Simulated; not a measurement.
NiP, a cell with a point defect

```yaml
crystal:
  lattice:
    - [0.01998, 4.03644, 0.04616]
    - [4.04241, 0.01998, -0.01577]
    - [2.05015, 1.97273, -4.85445]
  atoms:
    - { symbol: P, position: [0.36594, 0.33519, 0.28929] }
    - { symbol: P, position: [0.60465, 0.67200, 0.68851] }
    - { symbol: Ni, position: [0.71140, 0.19687, 0.54145] }
    - { symbol: Ni, position: [0.27307, 0.82519, 0.45877] }
```

Level: PBE, with U = 2.17 eV and J = 0.41 eV on Ni d (all-electron-ortho-atomic projectors), collinear spin; 420 eV; 5×5×4 (shifted by 0.5, 0.5, 0 steps) mesh; fermi-dirac occupations (width 0.0123 eV); the program, fixed geometry.

The state carries no moments; the state need not be the lowest.

Where is the largest force?

The largest is on Ni4: 4.64 eV/Å, components (-4.15, -1.34, -1.57). It makes 164° with the line to a nearest neighbour, P1 at 1.90 Å, pointing away from it.

What does the stress say?

The pressure is 2.3 GPa (compression positive), so with the atoms held at these fractions the cell would first expand; the forces are large, so a full relaxation may end otherwise. The principal stresses -9.8, -1.7, 18.5 GPa differ, so its shape would change too.

What happens at the Fermi level?

It is a metal, with about 2.3 states/eV a cell as the mean within 0.25 eV of the Fermi level, mostly P p (45 %) and Ni d (43 %).

How is the charge shared?

Bader charges in e: Ni +0.02 to +0.11, P -0.09 to -0.03. In the mean Ni gives up most and P takes most.

Origin: a cell with a point defect, so it need not be a known compound. Caveats: the k mesh is coarse if the cell is a metal; atoms or cell far from equilibrium.

Time and hardware: the run behind this (4 atoms in its input) took 73 s of wall time on one thread (processor not recorded). The command was `dft run input.yaml --threads 1 --pin off --max-ram 2560MiB --backend cpu --events-out ev --progress --plain --runs-dir out`. The program was a development build.
